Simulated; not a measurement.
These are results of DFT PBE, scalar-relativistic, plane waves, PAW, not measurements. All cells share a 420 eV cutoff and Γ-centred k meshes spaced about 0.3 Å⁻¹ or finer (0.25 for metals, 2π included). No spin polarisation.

These are static total energies at zero pressure.

Two relaxed structures of Na4IN:

A.

```cif
data_structure
_symmetry_space_group_name_H-M 'R-3m:H'
_symmetry_Int_Tables_number 166
_cell_length_a 4.5236
_cell_length_b 4.5236
_cell_length_c 25.3955
_cell_angle_alpha 90.000
_cell_angle_beta 90.000
_cell_angle_gamma 120.000
_cell_volume 450.04
loop_
_atom_site_label
_atom_site_type_symbol
_atom_site_symmetry_multiplicity
_atom_site_Wyckoff_symbol
_atom_site_fract_x
_atom_site_fract_y
_atom_site_fract_z
_atom_site_occupancy
Na1 Na 6 c 0.66667 0.33333 0.92527 1
Na2 Na 6 c 0.33333 0.66667 0.81991 1
I1 I 3 a 0.00000 0.00000 0.00000 1
N1 N 3 b 0.66667 0.33333 0.83333 1
```

B.

```cif
data_structure
_symmetry_space_group_name_H-M 'P4/mmm'
_symmetry_Int_Tables_number 123
_cell_length_a 4.6254
_cell_length_b 4.6254
_cell_length_c 8.0835
_cell_angle_alpha 90.000
_cell_angle_beta 90.000
_cell_angle_gamma 90.000
_cell_volume 172.94
loop_
_atom_site_label
_atom_site_type_symbol
_atom_site_symmetry_multiplicity
_atom_site_Wyckoff_symbol
_atom_site_fract_x
_atom_site_fract_y
_atom_site_fract_z
_atom_site_occupancy
Na1 Na 2 f 0.50000 0.00000 0.00000 1
Na2 Na 2 g 0.00000 0.00000 0.28700 1
I1 I 1 d 0.50000 0.50000 0.50000 1
N1 N 1 a 0.00000 0.00000 0.00000 1
```

**Question.** Which would you expect to be lower, and how large is the difference?

**Answer.** A is lower, by 22 meV/atom. A has space group R-3m (No. 166), 25.0 Å³/atom and no gap on its mesh; B has space group P4/mmm (No. 123), 28.8 Å³/atom and no gap. Counting I or N atoms around Na (for each partner element, those within 1.25 times its shortest distance or 1.15 times the sum of covalent radii, where it is the nearest in units of that sum or under 1.3; a plus sign parts groups by distance over the sum of covalent radii; a slash parts the counts of unlike sites), A has Na 3+1/4 and B has Na 2/1+4. The denser one is the lower, and pressure would at first widen the difference. In A, Na on its first site is surrounded by 1 N at 2.33 Å, 3 I at 3.23 Å and 3 Na at 3.29 Å; I is surrounded by 6 Na at 3.23 Å; N is surrounded by 2 Na at 2.33 Å and 6 Na at 2.63 Å; 1 more site not described. In B, around Na on a site of symmetry mmm lie 2 N at 2.31 Å and 8 Na at 3.27–3.28 Å; I has 8 Na at 3.70 Å; around N lie 6 Na at 2.31–2.32 Å; 1 more site not described. Both come from trial cells of a structure search.

These runs have no spin–orbit coupling, which can matter for I. The zero gap of R-3m, P4/mmm may come from the functional, which often closes small gaps, or the cell may be a true semimetal. Trial moments fell under 0.15 μB along the way in R-3m and P4/mmm; another start might hold them. With atoms moved at random, A came back. B had no clear such test and can be a saddle point.

Wall time of the runs with 6 atoms in the input, where recorded: PBE single point (4 runs), 6.3 to 19 s each; PBE cell relaxation (2 runs), 26 to 87 s each. They ran on one thread of AMD EPYC 9R45 (Zen 5). Launch command: `dft run input.yaml --threads 1 --pin off --max-ram 2560MiB --backend cpu --events-out ev --progress --plain --runs-dir out`. The times give a sense of scale, and aren't a controlled comparison. The hosts were shared, and the program was a development build.
